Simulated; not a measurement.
# What DFT gives for MgCu2

```
Mg Cu
1.0
     0.00000    3.25447    0.00000
     3.25447    0.00000    0.00000
     1.62723    1.62723   -3.73060
Mg Cu
1 2
Direct
  0.00000 0.00000 0.00000
  0.33300 0.33300 0.33400
  0.66700 0.66700 0.66600
```

The numbers come from plane-wave PAW DFT: PBE, no spin polarisation, 420 eV, 11×11×11 Γ-centred k points, fermi-dirac occupations (width 0.1 eV). Nothing was relaxed.

Charges: Bader charges in e: Mg +1.52, Cu -0.76. In the mean Mg gives up most and Cu takes most.
Stress: The pressure is 11.0 GPa (compression positive), so with the atoms held at these fractions the cell would first expand. The principal stresses 4.9, 4.9, 23.3 GPa differ, so its shape would change too.
Contacts: Mg–Cu at 2.48 Å: least valence density 0.19 e/Å³ and ELF 0.09 there. Cu–Cu at 2.49 Å: least valence density 0.32 e/Å³ and ELF 0.28 there. Both are smooth PAW fields, read partly inside the augmentation spheres.
Forces: The largest is on Cu3 (and as large on other atoms): 0.21 eV/Å, components (0.00, 0.00, 0.21). It makes 0° with the line to a nearest neighbour, Mg1 at 2.48 Å, pointing towards it.
Formation energy: 0.07 eV an atom against the elements' usual phases (free molecules for gases, crystals otherwise, with no correction for O₂ or N₂), so at this geometry it isn't bound against them. Relaxing would lower it.
Electronic structure: It is a metal, with about 0.98 states/eV a cell as the mean within 0.25 eV of the Fermi level.

Origin: a known structure type with other elements, at an estimated volume, so it need not be a known compound.

The run behind this (3 atoms in its input) took 36 s on one thread (processor not recorded). The program was a development build.
